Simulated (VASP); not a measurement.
The system is SmS.

```
CELL_PARAMETERS angstrom
4.02146 0.00000 0.00000
-2.01073 3.48268 0.00000
0.00000 0.00000 3.92474
ATOMIC_POSITIONS crystal
Sm 0.00000 0.00000 0.00000
S 0.66667 0.33333 0.50000
```

Measurements of this composition are mostly on another form, of space group No. 225.

Base run:

| Property | Result |
| --- | --- |
| Program | VASP 6.6.1 |
| Functional | PBEsol |
| Potentials or basis | VASP PAW PBE potentials, release 64 (Sm, S) |
| Cutoff | 520 eV |
| k mesh | 6 × 6 × 5 |
| Occupations | gaussian, width 0.05 eV |
| Spin | collinear spin, random start |
| Starting moments | [4.38, 0.0] μB |
| Hubbard terms | Sm f U = 2 eV |

Its results: band gap on the k mesh none (metal or under the smearing width); pressure -6.2 GPa; net moment 5.99 μB per cell; site moments Sm +5.59; S -0.07 μB.

Problem. The run is repeated on the same cell with these changes: hubbard terms from Sm f U = 2 eV to none; moments at the start from [4.38, 0.0] to [-2.35, 0.0]. What comes out?

Solution. Band gap on the k mesh none (metal or under the smearing width); pressure -7.2 GPa; net moment -6.00 μB per cell; site moments Sm -5.58; S +0.08 μB.

Caveats: the magnetic or orbital state may not be the lowest; the PAW data sets were made with another functional, which shifts forces and pressure a little; spin-orbit coupling is left out, which moves the levels of the heavy elements; without U or exact exchange the f levels are misplaced, which can close gaps and shift moments and volumes (some runs).

Not every run made on this cell is shown here.

Wall times with 2 atoms in the input: PBEsol single point, 97 s; PBEsol+U single point, 2.3 min. They ran on one MPI rank of Intel Xeon 6975P-C (Granite Rapids). Launch command: `mpirun -np 1 vasp_std > vasp.out`. The times give a sense of scale, and aren't a controlled comparison. The hosts were shared with other jobs.
